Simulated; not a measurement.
## Stability checks on a candidate for BeH2

The structure comes from a generated guess, relaxed at this level; another structure or a mixture of phases may lie lower.

The calculation used an electronic-structure code, DFT PBE, scalar-relativistic, plane waves, PAW. The final run on the 6-atom cell used 420 eV, a Γ-centred 8×8×8 mesh, 0.02 eV smearing and no spin polarisation.

```cif
data_structure
_symmetry_space_group_name_H-M 'P 1'
_symmetry_Int_Tables_number 1
_cell_length_a 4.1680
_cell_length_b 4.1680
_cell_length_c 4.1680
_cell_angle_alpha 122.034
_cell_angle_beta 122.034
_cell_angle_gamma 86.511
_cell_volume 49.52
loop_
_atom_site_label
_atom_site_type_symbol
_atom_site_fract_x
_atom_site_fract_y
_atom_site_fract_z
_atom_site_occupancy
Be1 Be 0.00000 0.00000 0.00000 1
Be2 Be 0.75000 0.25000 0.50000 1
H1 H 0.70881 0.12500 0.08381 1
H2 H 0.37500 0.29119 0.41619 1
H3 H 0.04119 0.62500 0.91619 1
H4 H 0.87500 0.95881 0.58381 1
```

Formation energies are uncorrected and refer to the elements' standard structures at the same level (H₂ as a molecule).

Question: These tests were run: energy against the elements; random kick, then relaxation without symmetry; phonons on a 4×4×4 q mesh. What do they show?

Answer:

| test | result |
| --- | --- |
| energy against the elements | −0.049 eV/atom |
| random kick, then relaxation without symmetry | returns |
| phonons on a 4×4×4 q mesh | no imaginary mode on the mesh |

It fails none of these tests. Whether a mixture of other phases lies lower isn't tested here.

With hydrogen, zero-point motion can shift formation energies by some tens of meV/atom. The kick test ran on a coarse mesh. The run for the phonons used an 8×8×8 k mesh.

Wall-clock times, where recorded: PBE single point (6 atoms), 1.6 s; PBE cell relaxation (2 runs, 6 atoms), 12 to 13 s each; PBE phonon run, 25 min. They ran on one thread of Arm Neoverse V1. Launch command: `dft run input.yaml --threads 1 --pin off --max-ram 2560MiB --backend cpu --events-out ev --progress --plain --runs-dir out`. Each time covers all that its run computed. The hosts were shared, and the program was a development build.
